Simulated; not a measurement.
**AgRhO₂ (delafossite structure)**

Level of theory: DFT, PBE, scalar-relativistic, no spin polarisation; plane waves to 420 eV with PAW datasets, 12×12×12 k-mesh, Gaussian smearing of 0.05 eV. The datasets are the program's generated set soft_2.

```
Ag Rh O
1.0
     1.55299    0.89662    6.28398
    -1.55299    0.89662    6.28398
     0.00000   -1.79324    6.28398
Ag Rh O
1 1 2
Direct
  0.00000 0.00000 0.00000
  0.50000 0.50000 0.50000
  0.11327 0.11327 0.11327
  0.88673 0.88673 0.88673
```

The structure was built from a prototype; whether the compound forms in it isn't claimed.

The geometry was relaxed with PBE and stays fixed; the gap of the first row includes a band path, the others are on their meshes. A negative pressure means that the level wants a smaller cell.

```tsv
level	k-mesh	gap (eV)	P (GPa)	rough cost (core-min)
PBE	12×12×12	0.46	0.0	–
LDA	12×12×12	0.37	-13.3	0.29
HSE06	6×6×6	2.19	-5.8	2.3
PBE with spin–orbit coupling	12×12×12	0.48	0.1	3
```

What do the gap and the pressure become under PBEsol (12×12×12)?

Gap 0.39 eV, pressure -7.7 GPa; cost of the order of 18 core-seconds.

Give the gap and the pressure for r²SCAN (12×12×12, 500 eV).

Gap 0.84 eV, pressure -4.4 GPa; cost about 50 core-seconds.

**Why the levels differ.**

To first order a pressure P at this geometry moves the equilibrium volume by ΔV/V ≈ P/B0, with B0 = 141 GPa from PBE's equation of state: r²SCAN −4.44/140.5 = −3.2 %, about 12.7 Å³/atom; PBEsol −7.74/140.5 = −5.5 %, about 12.4 Å³/atom; LDA −13.29/140.5 = −9.5 %, about 11.9 Å³/atom; HSE06 −5.78/140.5 = −4.1 %, about 12.6 Å³/atom (from 13.13). These are estimates, not relaxations, and those over 6 % overshoot where the cell shrinks, since it stiffens.

The pressures rise from LDA over PBEsol to PBE. The gradient terms favour an uneven density and so weaken the binding; PBEsol's are smaller than PBE's, and LDA has none.

Spin–orbit coupling leaves the gap on the mesh nearly as it is, so the states at the edges carry little orbital momentum on heavy atoms, or both edges shift alike.

HSE06 widens the gap from 0.46 to 2.19 eV (meshes differ): its quarter of short-range exact exchange removes part of the self-interaction that holds occupied states too high in PBE.

The hybrid's mesh is coarser. The hybrid's pressure is less tightly converged. Pressures are a third of the stress tensor's trace; costs are rough, on shared cores (Arm Neoverse V1).
